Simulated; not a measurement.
Fluorite CaCl₂, relaxed with r2SCAN, was run in a plane-wave code under altered settings. All numbers are computed, without spin polarisation but where a row says otherwise.

```yaml
crystal:
  lattice:
    - [0.00000, 3.35039, 3.35039]
    - [3.35039, 0.00000, 3.35039]
    - [3.35039, 3.35039, 0.00000]
  atoms:
    - { symbol: Ca, position: [0.00000, 0.00000, 0.00000] }
    - { symbol: Cl, position: [0.25000, 0.25000, 0.25000] }
    - { symbol: Cl, position: [0.75000, 0.75000, 0.75000] }
```

The base run's other keys:
```yaml
kpoints:
  mp_grid: { grid: [4, 4, 4] }
hamiltonian:
  xc: hse06
scf:
  occupations: { method: fixed }
  n_extra_bands: 4
```

It takes 10 iterations with 1459 plane waves at 420 eV and 8 k points, and leaves a mean stress of +0.35 GPa. The gap over this mesh is 6.287 eV.

Outcomes, with energy and stress as changes against the base:
```csv
setting,outcome,ΔF (meV/atom),Δ mean stress (GPa),gap on the mesh (eV),iterations
"PBE hybrid, exx coeff 0.1, omega 0.5 1/Å",converged,–,+0.3,5.178,9
"PBE hybrid, exx coeff 0.3, omega 0.5 1/Å",converged,–,0.0,5.803,11
"PBE hybrid, exx coeff 0.4, omega 0.3 1/Å",converged,–,-0.2,6.737,12
scf.exx.singularity: regularized,converged,-0.5,0.0,6.286,11
scf.occupations: gaussian 0.05,converged,0.0,0.0,6.287,12
scf.mixing.beta: -0.3,refused,–,–,–,–
```
A dash marks a value that wasn't obtained or can't be compared. Stress is positive in compression.

- PBE hybrid, exx coeff 0.1, omega 0.5 1/Å. That is 10 % exact exchange, screened with ω = 0.5 1/Å, against HSE06's 25 % screened at 0.208 1/Å. The mean stress moves by +0.3 GPa and the gap on the mesh by -1.108 eV (to 5.178). Totals of different functionals aren't comparable.
- PBE hybrid, exx coeff 0.3, omega 0.5 1/Å. That is 30 % exact exchange, screened with ω = 0.5 1/Å, against HSE06's 25 % screened at 0.208 1/Å. The mean stress moves by 0.0 GPa and the gap on the mesh by -0.483 eV (to 5.803). Totals of different functionals aren't comparable.
- PBE hybrid, exx coeff 0.4, omega 0.3 1/Å. That is 40 % exact exchange, screened with ω = 0.3 1/Å, against HSE06's 25 % screened at 0.208 1/Å. The mean stress moves by -0.2 GPa and the gap on the mesh by +0.450 eV (to 6.737). Totals of different functionals aren't comparable.
- scf.mixing.beta: -0.3. The input is refused before any iteration. Error: invalid value for `scf.mixing.beta`: must be finite and in (0, 1]; got -0.3

Within 1 meV an atom, 0.1 GPa and 0.005 eV of the base stay: scf.exx.singularity: regularized; scf.occupations: gaussian 0.05.

The stress of a hybrid is loosely converged in these runs.

The meshes of the hybrids are coarse, so their gaps aren't converged to the digits shown.

Run times: 6 of the runs behind this (inputs of 3 atoms) took 3.4 to 3.9 s of wall time each (median 3.6 s), on 4 threads (processor not recorded). Among them: HSE06 single point, 3.8 s. Launch command: `dft run input.yaml --threads 4 --pin off --max-ram 3686MiB --backend cpu --events-out ev --progress --plain --runs-dir out`. The program was a development build.
